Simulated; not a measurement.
## CuCl2, relaxed from a CdI2-type start to space group C2/m (read at 0.02 Å)

Computed with an electronic-structure code (plane waves, PAW, 420 eV cutoff): PBE+U (U_eff = 4 eV on Cu 3d), scalar-relativistic, collinear spin, 10×10×6 k-mesh, Gaussian smearing of 0.05 eV. The datasets are the program's generated set soft_2.

```yaml
crystal:
  lattice:
    - [3.51451, -0.13234, 0.10965]
    - [-1.87187, 3.24217, 0.00000]
    - [0.16184, 0.09344, 6.61812]
  atoms:
    - { symbol: Cu, position: [0.00000, 0.00000, 0.00000] }
    - { symbol: Cl, position: [0.36112, 0.68056, 0.20409] }
    - { symbol: Cl, position: [0.63888, 0.31944, 0.79591] }
```

The Crystallography Open Database holds a cell of this formula and space group, from which this one stands far in volume, proportions or bonds. The database's entry of this formula in the relaxed cell's space group, C2/m, has axes of 3.300 × 6.635 × 6.904 Å and 21.92 Å³/atom (1993), the relaxed one 3.744 × 5.959 × 6.621 Å and 24.57.

Magnetic state: ferromagnetic, site spin moments Cu 0.52; Cl 0.18 μB.

The run above is the reference. The same cell was run again with other input settings; several of them aren't fit for production, so the rows show the settings' effect and aren't properties of the material.

```tsv
keys changed	outcome	ΔE (meV/atom)	P (GPa)	gap on the mesh (eV)	cell moment (μB)	largest force component (eV/Å)	SCF iterations	rough core-seconds	new warnings
none (reference)	converged	0.0	0.0	0.42	1.00	0.010	–	–	–
kpoints.mp_grid.grid: [10, 10, 6] → [8, 8, 5]; scf.occupations.method: "gaussian" → "methfessel_paxton"; scf.occupations.width: 0.05 → 0.15; hamiltonian.xc: "pbe" → "pbesol"	converged	–	-2.7	0.26	1.01	0.342	15	29	filled band counts differ across k points
scf.eigensolver.kind: "davidson"	converged	0.0	0.0	0.42	1.00	0.010	16	60	–
```

ΔE is the energy with the smearing extrapolated to zero. It is left out where the change alters the Hamiltonian or the spin treatment. The varied runs start from atomic densities (corrected by the program's trained start where that serves), with the default search for lower states unless a row changes it, while the reference went on from a saved state, so a magnet may end in another state whatever the setting.

Q: What happens with these changes: scf.eigensolver.kind: "davidson"; basis.precision: "f64"; hamiltonian.xc: "pbe" → "rpbe"?

A: outcome converged, P (GPa) 2.0, gap on the mesh (eV) 0.50, cell moment (μB) 1.00, largest force component (eV/Å) 0.208, SCF iterations 16, rough core-seconds 60.

1 further run (cut off, refused for memory, with changed atoms or starts, or in doubt) is left out.

Of the reference: Open d and f shells can converge to several self-consistent states; this is the one that the run reached. Site moments are of spin, integrated over atomic spheres. The moments were started parallel, and the real magnetic order may be another.

Hardware for the timed runs behind this: 2 threads of Arm Neoverse V2. The hosts were shared, and the program was a development build.
